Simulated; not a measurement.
## Charge transition levels of an added Si started as a split pair with a Si atom in α-quartz SiO2

Supercell of 73 atoms (a = 9.902 Å, b = 9.902 Å, c = 10.886 Å, α = 90.00°, β = 90.00°, γ = 120.00°), the single k point (¼, ¼, ¼) without its symmetry partners, the program with PAW and plane waves, without spin–orbit coupling. Each charge state was relaxed with PBEsol; other functionals are single points on PBEsol atoms; where several starts ran, each row takes the lowest. The valence top and gap of the host come from its small cell on a dense mesh, with the band extrema sought between the mesh points, lined up by the mean potential. Energies hold the monopole and alignment terms (assumed dielectric constant 4.5) and put the Fermi level at the host's valence top.

PBEsol (host gap 5.72 eV):

```tsv
charge	energy less that of q = +4 (eV)	moment (μB)	nearest atoms to the placed atom or the middle of the vacant sites (Å)
+4	0.000	0 (no spin)	O 1.56, O 1.56, O 1.74, O 1.85
+3	1.805	1.0	O 1.57, O 1.61, O 1.69, O 1.77
+2	1.439	0 (no spin)	O 1.58, O 1.59, O 1.65, O 1.77
+1	4.357	1.0	O 1.63, O 1.83, O 2.78, O 2.85
0	7.119	0 (no spin)	O 1.66, O 1.84, O 1.92, Si 2.83
```

**Question.** Where do the PBEsol transition levels lie? A level (q/q′) is [E(q′) − E(q)]/(q − q′).

**Answer.** Among the charges computed, from the valence top: (+4/+2) at 0.72 eV; (+2/0) at 2.84 eV. The states +3, +1 are never the lowest among those computed.

**Question.** With a host gap of 7.67 eV, estimate where HSE06 puts the levels of the charges +4, +3, +2, +1, 0.

**Answer.** Among the charges computed, from the valence top: (+4/+2) at 1.97 eV; (+2/0) at 4.05 eV. The states +3, +1 are never the lowest among those computed.

HSE06 (host gap 7.67 eV):

```tsv
charge	energy less that of q = +4 (eV)	moment (μB)	nearest atoms to the placed atom or the middle of the vacant sites (Å)
+4	0.000	0 (no spin)	O 1.56, O 1.56, O 1.74, O 1.85
+3	3.313	1.0	O 1.57, O 1.61, O 1.69, O 1.77
+2	3.937	0 (no spin)	O 1.58, O 1.59, O 1.65, O 1.77
+1	8.012	1.0	O 1.63, O 1.83, O 2.78, O 2.85
0	12.039	0 (no spin)	O 1.66, O 1.84, O 1.92, Si 2.83
```

**Question.** By HSE06 the formation energies against the elements at the valence top are -6.60 eV (q = +4), -3.29 eV (q = +3), -2.67 eV (q = +2), 1.41 eV (q = +1), 5.43 eV (q = 0). Which of these states is stable with the Fermi level 5.75 eV above the valence top?

**Answer.** E(q) + q·E_F gives 16.40 eV (q = +4), 13.96 eV (q = +3), 8.83 eV (q = +2), 7.16 eV (q = +1), 5.43 eV (q = 0), so q = 0 (charges beyond the list could lie lower).

Each state relaxed from few starts and may have missed a lower structure; the structure can change with the charge, also beyond the atoms listed.

The alignment term reaches 1.72 eV here, and the levels are uncertain by a good part of that.

The added Si behaves as a two-electron donor twice over: both functionals skip +3 and +1, so electrons enter in pairs. The likely reason is that an odd electron leaves a silicon-centred orbital half filled, whereas a second one completes a lone pair or Si–Si bond, and the lattice relaxation this allows outweighs the repulsion between the two. The case is strong for +3 but marginal for +1, which lies almost level with a mixture of +2 and 0, so a slightly better structure for +1 could open a narrow window for it.

At +4 the added atom is formally fully oxidised, but no oxygen came with it. Its longer Si–O contacts therefore suggest oxygen shared with more than two silicon atoms. HSE06 raises both levels by similar amounts and barely changes their spacing, as expected if much of the shift comes from a lower valence top. The (+2/0) level stays near mid-gap in both. The distances alone do not show whether the captured pairs sit on the added atom or on neighbouring silicon.

Timing: 18 of the runs behind this (inputs of 2 to 73 atoms) took 2.1 s to 23 min of wall time each (median 22 s), on 2 to 8 threads of Arm Neoverse V2 (where recorded), plus one NVIDIA GB300 GPU for 13 of the runs. For example: PBEsol single point (4 runs, 2 to 72 atoms), 2.1 to 27 s each on 7 to 8 threads, plus one NVIDIA GB300 GPU for 2 of the runs; PBEsol relaxation (4 runs, 73 atoms), 13 to 27 s each on one NVIDIA GB300 GPU, with 8 threads; HSE06 single point (9 runs, 2 to 73 atoms), 3.9 s to 23 min each on 2 to 8 threads, plus one NVIDIA GB300 GPU for 6 of the runs. Each time covers all that its run computed. Some machines were shared with other jobs. The program was a development build.
